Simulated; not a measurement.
Level of theory: DFT PBE, scalar-relativistic, plane waves, PAW. Cutoff 420 eV, Γ-centred meshes of about 0.25 Å⁻¹ or finer for metals and 0.3 Å⁻¹ for insulators (2π included), Gaussian smearing. No spin polarisation.

A search over trial structures of Zr3AlN4 gave this relaxed cell.

```
Zr Al N
1.0
     1.57948    0.91191   10.47460
    -1.57948    0.91191   10.47460
     0.00000   -1.82382   10.47460
Zr Al N
3 1 4
Cartesian
  0.0000 0.0000 15.7119
  0.0000 0.0000 7.9148
  0.0000 0.0000 23.5090
  0.0000 0.0000 0.0000
  0.0000 0.0000 27.5541
  0.0000 0.0000 3.8697
  0.0000 0.0000 19.8351
  0.0000 0.0000 11.5888
```

Problem. Is it a true minimum?

Solution. As far as tested, yes. The phonons at Γ show no imaginary mode. (Phonon run: 12×12×12 k mesh, Gaussian smearing of 0.10 eV.) After random moves of the atoms it relaxes back. Other q points weren't tested. The optical modes at Γ run from 121 to 635 cm⁻¹. Zr on a site of symmetry -3m has 6 N at 2.28 Å and 12 Zr at 3.16–3.24 Å; Zr on a site of symmetry 3m has 6 N at 2.25–2.33 Å, 3 Al at 3.14 Å and 9 Zr at 3.16–3.24 Å; Al is surrounded by 6 N at 2.14 Å, 6 Zr at 3.14 Å and 6 Al at 3.16 Å; N on its first site is surrounded by 6 Zr at 2.25–2.28 Å; 1 more site not described.

Phonons of metals hang on the k mesh and the smearing.

Wall times, where recorded: PBE cell relaxation (8 atoms), 67 s on one thread; PBE phonon run, 18 min on 3 threads. They ran on Intel Xeon 6975P-C (Granite Rapids). Launch command of the longer: `dft run input.yaml --threads 3 --pin off --max-ram 7680MiB --backend cpu --events-out ev --progress --plain --runs-dir out`. This isn't a like-for-like benchmark. The hosts were shared, and the program was a development build.
